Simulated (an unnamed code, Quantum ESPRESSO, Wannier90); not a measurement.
# armchair graphene ribbon, 8 dimer lines: Wannier functions and conductance, part 5 of 6

How many channels does the wire offer, and does a small Wannier basis get them right? The wire: armchair graphene ribbon, 8 dimer lines.

Quantum ESPRESSO 7.5 and Wannier90 3.1.0; plane-wave DFT, PBE, GBRV ultrasoft pseudopotentials; cross-check by the unnamed code with PAW datasets.

So far. Step 2 (Self-consistent run): The run needed 17 iterations to bring the estimated error under 1e-07 Ry; the largest force on any atom, held or free, is 2.25 eV/Å. Step 6 (Localisation, bands and conductance): Bands and channels are those of the Wannier model: bands that were not projected, and all outside the frozen window, are missing or only approximate.

### 9. Wannier functions and transport, with dist_cutoff = 9.37

Level of this step: maximally localised Wannier functions and ballistic conductance; plane-wave DFT, PBE, GBRV ultrasoft pseudopotentials (Wannier90).

A sensitivity test on the input.

wan_w.win reads:

```
num_wann = 16
num_bands = 56
num_iter = 200
num_print_cycles = 20
conv_tol = 1e-8
conv_window = 5
guiding_centres = true
dis_num_iter = 1500
dis_conv_tol = 1e-8
dis_win_min = -10.6886
dis_win_max = 10.3114
dis_froz_max = -0.8886
dis_froz_min = -3.6886
search_shells = 120
fermi_energy = -1.6886

transport = true
transport_mode = bulk
one_dim_axis = z
dist_cutoff = 9.37
dist_cutoff_mode = one_dim
tran_win_min = -4.0
tran_win_max = 2.0
tran_energy_step = 0.02

bands_plot = true
bands_num_points = 96
begin kpoint_path
G 0.0 0.0 0.0 Z 0.0 0.0 0.5
end kpoint_path

begin projections
C:py
end projections

begin unit_cell_cart
ang
  18.4962278939 0.0000000000 0.0000000000
  0.0000000000 9.0000000000 0.0000000000
  0.0000000000 0.0000000000 4.2600000000
end unit_cell_cart

begin atoms_frac
  C  -0.2327040020 0.0000000000 0.0000000000
  C  -0.0997302870 0.0000000000 0.0000000000
  C  0.0332434290 0.0000000000 0.0000000000
  C  0.1662171440 0.0000000000 0.0000000000
  H  0.2837396890 0.0000000000 0.0387323944
  H  -0.2837396890 0.0000000000 0.1279342723
  C  -0.1662171440 0.0000000000 0.1666666667
  C  -0.0332434290 0.0000000000 0.1666666667
  C  0.0997302870 0.0000000000 0.1666666667
  C  0.2327040020 0.0000000000 0.1666666667
  C  -0.1662171440 0.0000000000 0.5000000000
  C  -0.0332434290 0.0000000000 0.5000000000
  C  0.0997302870 0.0000000000 0.5000000000
  C  0.2327040020 0.0000000000 0.5000000000
  H  -0.2837396890 0.0000000000 0.5387323944
  H  0.2837396890 0.0000000000 0.6279342723
  C  -0.2327040020 0.0000000000 0.6666666667
  C  -0.0997302870 0.0000000000 0.6666666667
  C  0.0332434290 0.0000000000 0.6666666667
  C  0.1662171440 0.0000000000 0.6666666667
end atoms_frac

mp_grid = 1 1 8
begin kpoints
  0.0 0.0 0.0000000000
  0.0 0.0 0.1250000000
  0.0 0.0 0.2500000000
  0.0 0.0 0.3750000000
  0.0 0.0 0.5000000000
  0.0 0.0 0.6250000000
  0.0 0.0 0.7500000000
  0.0 0.0 0.8750000000
end kpoints
```

Run with:

```sh
OMP_NUM_THREADS=1 wannier90.x wan_w > wan_w.run.log
```

Output:

```text
[banner, memory and clock lines left out]
+---------------------------------------------------+
             |                                                   |
             |                   WANNIER90                       |
             |                                                   |
             +---------------------------------------------------+
             |                                                   |
             |        Welcome to the Maximally-Localized         |
             |        Generalized Wannier Functions code         |
             |                             |
             |                                                   |
             |                                                   |
             |  Wannier90 Developer Group:                       |
             |    Giovanni Pizzi    (EPFL)                       |
             |    Valerio Vitale    (Cambridge)                  |
             |    David Vanderbilt  (Rutgers University)         |
             |    Nicola Marzari    (EPFL)                       |
             |    Ivo Souza         (Universidad del Pais Vasco) |
             |    Arash A. Mostofi  (Imperial College London)    |
             |    Jonathan R. Yates (University of Oxford)       |
             |                                                   |
             |  For the full list of Wannier90 3.x authors,      |
             |  please check the code documentation and the      |
             |  README on the GitHub page of the code            |
             |                                                   |
             |                                                   |
             |                                                   |
             |  [ref] "Wannier90 as a community code:            |
             |        new features and applications",            |
             |        165902 (2020).                             |
             |            |
             |                                                   |
             |  in any publications arising from the use of      |
             |                                                   |
             |  [ref] "Maximally Localized Generalised Wannier   |
             |         Functions for Composite Energy Bands"     |
             |         N. Marzari and D. Vanderbilt              |
             |         Phys. Rev. B 56 12847 (1997)              |
             |                                                   |
             |  [ref] "Maximally Localized Wannier Functions     |
             |         for Entangled Energy Bands"               |
             |         I. Souza, N. Marzari and D. Vanderbilt    |
             |         Phys. Rev. B 65 035109 (2001)             |
             |                                                   |
             |                                                   |
             | Copyright (c) 1996-2020                           |
             |        The Wannier90 Developer Group and          |
             |        individual contributors                    |
             |                                                   |
             |      Release: 3.1.0        5th March    2020      |
             |                                                   |
             | This program is free software; you can            |
             | redistribute it and/or modify it under the terms  |
             | of the GNU General Public License as published by |
             | the Free Software Foundation; either version 2 of |
             | the License, or (at your option) any later version|
             |                                                   |
             | This program is distributed in the hope that it   |
             | will be useful, but WITHOUT ANY WARRANTY; without |
             | even the implied warranty of MERCHANTABILITY or   |
             | FITNESS FOR A PARTICULAR PURPOSE. See the GNU     |
             | General Public License for more details.          |
             |                                                   |
             | You should have received a copy of the GNU General|
             | Public License along with this program; if not,   |
             | write to the Free Software Foundation, Inc.,      |
             | 675 Mass Ave, Cambridge, MA 02139, USA.           |
             |                                                   |
             +---------------------------------------------------+
[date or host left out]
             +---------------------------------------------------+

 ******************************************************************************
 * -> Using CODATA 2006 constant values                                       *
 *    (                      *
 * -> Using Bohr value from CODATA                                            *
 ******************************************************************************

 Running in serial (with parallel executable)

                                    ------
                                    SYSTEM
                                    ------

                              Lattice Vectors (Ang)
                    a_1    18.496228   0.000000   0.000000
                    a_2     0.000000   9.000000   0.000000
                    a_3     0.000000   0.000000   4.260000

                   Unit Cell Volume:     709.14538  (Ang^3)

                        Reciprocal-Space Vectors (Ang^-1)
                    b_1     0.339701   0.000000   0.000000
                    b_2     0.000000   0.698132   0.000000
                    b_3     0.000000   0.000000   1.474926

 *----------------------------------------------------------------------------*
 |   Site       Fractional Coordinate          Cartesian Coordinate (Ang)     |
 +----------------------------------------------------------------------------+
 | C    1  -0.23270   0.00000   0.00000   |   -4.30415   0.00000   0.00000    |
 | C    2  -0.09973   0.00000   0.00000   |   -1.84463   0.00000   0.00000    |
 | C    3   0.03324   0.00000   0.00000   |    0.61488   0.00000   0.00000    |
 | C    4   0.16622   0.00000   0.00000   |    3.07439   0.00000   0.00000    |
 | C    5  -0.16622   0.00000   0.16667   |   -3.07439   0.00000   0.71000    |
 | C    6  -0.03324   0.00000   0.16667   |   -0.61488   0.00000   0.71000    |
 | C    7   0.09973   0.00000   0.16667   |    1.84463   0.00000   0.71000    |
 | C    8   0.23270   0.00000   0.16667   |    4.30415   0.00000   0.71000    |
 | C    9  -0.16622   0.00000   0.50000   |   -3.07439   0.00000   2.13000    |
[...]
20    -0.903E+00     6.2852321983       38.2467682371       7.55  <-- CONV
        O_D=      0.2495537 O_OD=      8.7903294 O_TOT=     38.2467682 <-- SPRD
 Delta: O_D= -0.5968039E-02 O_OD= -0.8975302E+00 O_TOT= -0.9034983E+00 <-- DLTA
 Cycle:     40
[...]
Sum of centres and spreads (  0.001051,  0.000011, 22.718461 )    32.47376509

     40    -0.313E-02     0.2361717074       32.4737650885       7.60  <-- CONV
        O_D=      0.1546282 O_OD=      3.1122518 O_TOT=     32.4737651 <-- SPRD
 Delta: O_D= -0.5087079E-04 O_OD= -0.3079388E-02 O_TOT= -0.3130259E-02 <-- DLTA
 Cycle:     60
[...]
Sum of centres and spreads (  0.000127, -0.000003, 22.719800 )    32.45366429

     60    -0.355E-03     0.0797094892       32.4536642920       7.64  <-- CONV
        O_D=      0.1559899 O_OD=      3.0907894 O_TOT=     32.4536643 <-- SPRD
 Delta: O_D=  0.2275249E-04 O_OD= -0.3777551E-03 O_TOT= -0.3550026E-03 <-- DLTA
 Cycle:     80
[...]
Sum of centres and spreads ( -0.000020, -0.000006, 22.719846 )    32.45060526

     80    -0.655E-04     0.0322464088       32.4506052594       7.68  <-- CONV
        O_D=      0.1562156 O_OD=      3.0875046 O_TOT=     32.4506053 <-- SPRD
 Delta: O_D=  0.9895945E-05 O_OD= -0.7543240E-04 O_TOT= -0.6553646E-04 <-- DLTA
 Cycle:    100
[...]
Sum of centres and spreads (  0.000031, -0.000004, 22.719863 )    32.45009231

    100    -0.107E-04     0.0142801165       32.4500923075       7.72  <-- CONV
        O_D=      0.1562442 O_OD=      3.0869631 O_TOT=     32.4500923 <-- SPRD
 Delta: O_D= -0.1341856E-05 O_OD= -0.9382357E-05 O_TOT= -0.1072421E-04 <-- DLTA

 Writing checkpoint file wan_w.chk... done

 Cycle:    120
[...]
Sum of centres and spreads (  0.000022, -0.000005, 22.719862 )    32.45000578

    120    -0.175E-05     0.0055812634       32.4500057789       7.77  <-- CONV
        O_D=      0.1562506 O_OD=      3.0868701 O_TOT=     32.4500058 <-- SPRD
 Delta: O_D=  0.2590306E-06 O_OD= -0.2010044E-05 O_TOT= -0.1751013E-05 <-- DLTA
 Cycle:    140
[...]
Sum of centres and spreads (  0.000014, -0.000005, 22.719861 )    32.44999100

    140    -0.310E-06     0.0022603997       32.4499910032       7.81  <-- CONV
        O_D=      0.1562520 O_OD=      3.0868540 O_TOT=     32.4499910 <-- SPRD
 Delta: O_D=  0.6955960E-07 O_OD= -0.3797675E-06 O_TOT= -0.3102079E-06 <-- DLTA
 Cycle:    160
[...]
Sum of centres and spreads (  0.000019, -0.000005, 22.719862 )    32.44998850

    160    -0.526E-07     0.0009996543       32.4499885014       7.85  <-- CONV
        O_D=      0.1562521 O_OD=      3.0868513 O_TOT=     32.4499885 <-- SPRD
 Delta: O_D= -0.1145711E-06 O_OD=  0.6196692E-07 O_TOT= -0.5260418E-07 <-- DLTA
 Cycle:    180
[...]
Sum of centres and spreads (  0.000018, -0.000005, 22.719862 )    32.44998808

    180    -0.867E-08     0.0003920542       32.4499880768       7.90  <-- CONV
        O_D=      0.1562521 O_OD=      3.0868509 O_TOT=     32.4499881 <-- SPRD
 Delta: O_D=  0.1340962E-07 O_OD= -0.2207684E-07 O_TOT= -0.8667215E-08 <-- DLTA

             <<<     Delta < 1.000E-08  over  5 iterations     >>>
             <<< Wannierisation convergence criteria satisfied >>>

 Final State
[...]
WF centre and spread    9  ( -2.861075, -0.000003,  2.253383 )     1.90111787
  WF centre and spread   10  ( -0.689122, -0.000002,  2.213427 )     1.88681061
  WF centre and spread   11  (  4.132515, -0.000000,  1.420047 )     3.14756810
  WF centre and spread   12  (  4.272917,  0.000002,  2.159897 )     1.51449019
  WF centre and spread   13  ( -4.272917,  0.000005,  2.810103 )     1.51448971
  WF centre and spread   14  ( -4.132494, -0.000001,  3.549812 )     3.14761236
  WF centre and spread   15  (  0.689120, -0.000001,  2.756573 )     1.88681088
  WF centre and spread   16  (  2.861075, -0.000001,  2.716617 )     1.90111618
  Sum of centres and spreads (  0.000019, -0.000005, 22.719861 )    32.44998806

         Spreads (Ang^2)       Omega I      =    29.206885090
        ================       Omega D      =     0.156252205
                               Omega OD     =     3.086850768
    Final Spread (Ang^2)       Omega Total  =    32.449988062

 Writing checkpoint file wan_w.chk... done

 *---------------------------------------------------------------------------*
 |                               PLOTTING                                    |
 *---------------------------------------------------------------------------*

 Translated centres
    translation centre in fractional coordinate:  0.000000  0.000000  0.333333
  WF centre     1  ( -4.272917,  0.000005,  0.029897 )
  WF centre     2  ( -1.841870,  0.000001, -0.709999 )
  WF centre     3  (  0.689121, -0.000001,  0.083427 )
  WF centre     4  (  2.861075, -0.000001,  0.123383 )
  WF centre     5  ( -2.861075, -0.000003,  0.586618 )
  WF centre     6  ( -0.689121, -0.000002,  0.626573 )
  WF centre     7  (  1.841870, -0.000004,  1.420001 )
  WF centre     8  (  4.272917,  0.000002,  0.680103 )
  WF centre     9  ( -2.861075, -0.000003,  2.253383 )
  WF centre    10  ( -0.689122, -0.000002,  2.213427 )
  WF centre    11  (  4.132515, -0.000000,  1.420047 )
  WF centre    12  (  4.272917,  0.000002,  2.159897 )
  WF centre    13  ( -4.272917,  0.000005,  2.810103 )
  WF centre    14  ( -4.132494, -0.000001,  3.549812 )
  WF centre    15  (  0.689120, -0.000001,  2.756573 )
  WF centre    16  (  2.861075, -0.000001,  2.716617 )

 Calculating interpolated band-structure

 *---------------------------------------------------------------------------*
 |                              TRANSPORT                                    |
 *---------------------------------------------------------------------------*

 Calculation of Quantum Conductance and DoS: bulk mode

 Maximum imaginary part of the real-space Hamiltonian:     0.131011

     Maximum real part of the real-space Hamiltonian at each lattice point
            Lattice point R           Max |H_ij(R)|
                  -5                     0.000000
                  -4                     0.000000
                  -3                     0.036285
                  -2                     0.117385
                  -1                     2.368158
                   0                     7.145267
                   1                     2.368158
                   2                     0.117385
                   3                     0.036285
                   4                     0.000000
                   5                     0.000000

 Number of unit cells inside the principal layer:     3
 Number of Wannier Functions inside the principal layer:    48

 Calculating quantum conductance and density of states... done

 All done: wannier90 exiting
[key lines of the parts left out:]
|  Fermi energy (eV)                         :            -1.689             |
```

The total spread is 32.4 against 32.4 Å². Between −2 and 0.8 eV the channel count differs from the first run's at 1 % of the energies, and at the Fermi level it is 0 against 0. Spreads don't depend on this cutoff; only the transport does.

[end of part 5 of 6]

[Logs are printed without paths, hosts, clocks, repeated set-up lines and the standing remarks that a program may print on its own settings, such as how far it seeks lower states.]

[Hosts, paths, dates, database ids (printed as entryN), source tags and the programs' standing remarks are cut or masked in the printed files.]

[Maps of the electrostatic potential energy from the unnamed code leave out the sawtooth potential of an applied field or a dipole correction, so their vacuum need not be flat; planar profiles and work functions include it.]
